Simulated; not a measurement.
Zincblende SrTe (r2SCAN geometry), in the program:

```
CELL_PARAMETERS angstrom
0.00000 3.72483 3.72483
3.72483 0.00000 3.72483
3.72483 3.72483 0.00000
ATOMIC_POSITIONS crystal
Sr 0.00000 0.00000 0.00000
Te 0.25000 0.25000 0.25000
```

G0W0@PBE with 388 empty bands, a screening cutoff of 140 eV and a 4×4×4 mesh (PAW, contour deformation) gives 4.066 eV over the mesh points, from a PBE gap of 2.766 eV; it sums over 401 bands with 387 plane waves in the screening and a wave cutoff of 420 eV. G0W0 values are finite-basis, finite-mesh values. The calculation is spin-unpolarised, and the structure need not be a phase that has been made.

(1) Estimate the gap with potentials of the kind norm-conserving.

(2) Estimate the gap with starting point HSE06.

## Answers

(1) 4.050 eV (-0.016 eV), from a Kohn-Sham gap of 2.763 eV.

(2) 4.493 eV (+0.427 eV), from a Kohn-Sham gap of 3.563 eV.

Spin-orbit coupling is left out, which matters wherever the heavy atoms make up the band edges.

Run times: 3 timed runs behind this (inputs of 2 atoms) took 6.2 to 11 min of wall time each, on 2 threads of Arm Neoverse N1. The hosts were shared, and the program was a development build.
